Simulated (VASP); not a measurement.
## Results of a VASP single-point calculation on AlAs (strained zincblende)

POSCAR

```
Al As
 1.0000000000000000
     0.0000000000000000    2.8389246376999999    2.9524816232000002
     2.8389246376999999    0.0000000000000000    2.9524816232000002
     2.8389246376999999    2.8389246376999999    0.0000000000000000
 Al  As
   1   1
Cartesian
  0.0000000000000000  0.0000000000000000  0.0000000000000000
  1.4194623188500000  1.4194623188500000  1.4762408116000001
```

```json
{
 "gap between bands v and c": "1.39 eV",
 "least direct gap": "1.60 eV"
}
```

Band v is the last that the valence electrons fill when counted band by band, and c is the next. Levels in eV from the top of v:

```
point    v−1      v     c   c+1
    Γ   0.00   0.00  1.60  4.12
    X  -1.96  -1.96  1.58  2.46
    K  -3.29  -1.87  2.10  4.65
    L  -1.01  -0.70  1.87  4.47
    W  -3.06  -2.73  4.35  5.40
```

**Question.** Which of these levels of theory gave these results?
A. PBE
B. HSE06
C. PBE with spin–orbit coupling
D. PBEsol
E. r²SCAN
F. LDA
G. PBE0

**Answer.** A.

The INCAR was:

```
LREAL = .FALSE.
LASPH = .TRUE.
PREC = Accurate
LELF = .TRUE.
LWAVE = .FALSE.
ISMEAR = -1
ENCUT = 520
EDIFF = 1E-7
NBANDS = 11
SIGMA = 0.02
GGA = PE
ISIF = 2
LCHARG = .TRUE.
IBRION = -1
NELM = 120
NSW = 0
```

The PBE single point behind this (2 atoms in its input) took 24 s of wall time on one MPI rank of Intel Xeon Platinum 8488C. Command: `mpirun -np 1 vasp_std`. The host was shared, so the time is rough.
